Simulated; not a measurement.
The elements of this relaxed trial crystal are hidden behind letters.

```
lattice vectors (Å)
   5.8846    0.0000    0.0000
   0.0000    5.8846    0.0000
   0.0000    0.0000    2.9462
fractional positions
X 0.2593 0.7407 0.0000
X 0.2593 0.2593 0.0000
X 0.7407 0.7407 0.0000
X 0.7407 0.2593 0.0000
Z 0.5000 0.0000 0.5000
Z 0.5000 0.5000 0.5000
Z 0.0000 0.5000 0.5000
Q 0.0000 0.0000 0.5000
```

Level of theory: DFT PBE, scalar-relativistic, plane waves, PAW. Plane waves to 420 eV, a 6×6×12 mesh through Γ for the 8-atom cell and 0.10 eV Gaussian smearing; no spin polarisation.

```
Space group                               : P4/mmm (No. 123)
Conventional cell                         : a = 5.885 Å, c = 2.946 Å
Volume per atom                           : 12.75 Å³
Density                                   : 6.35 g/cm³
Energy over the elements                  : −0.69 eV/atom
Gap on the 6×6×12 mesh of the 8-atom cell : 0 eV (a metal)
```

Energies are uncorrected and count from the elements' standard states at the same level.

Q: X is a p-block element of period 3, Z is a d-block element of period 4 and Q is a d-block element of period 5. Which elements are they?

A: X = Al, Z = Ni, Q = Pd, so the formula is Al4Ni3Pd. Density times volume gives a mean mass of 6.35 × 12.75/1.6605 = 48.8 u per atom, and this set has 48.8 u. Al has 6 Ni at 2.49–2.55 Å, 2 Pd at 2.61 Å and 6 Al at 2.83–3.05 Å; Ni on a site of symmetry mmm has 8 Al at 2.55 Å, 2 Pd at 2.94 Å and 4 Ni at 2.94–2.95 Å; Pd is surrounded by 8 Al at 2.61 Å, 4 Ni at 2.94 Å and 2 Pd at 2.95 Å; 1 more site not described. Other sets within the hints have nearly the same mass, so mass alone doesn't settle it; this one was computed.

Trial moments died out on the coarse mesh, so the last step has no spin; another magnetic start might hold. A structure relaxed within its symmetry needn't be a true minimum.

Wall-clock times with 8 atoms in the input, where recorded: PBE single point (2 runs), 1.9 to 9.4 s each; PBE cell relaxation, 23 s. They ran on 4 threads of Arm Neoverse V1. Launch command: `dft run input.yaml --threads 4 --pin off --max-ram 8192MiB --backend cpu --events-out ev --progress --plain --runs-dir out`. This isn't a like-for-like benchmark. The hosts were shared, so the times are rough. The program was a development build.
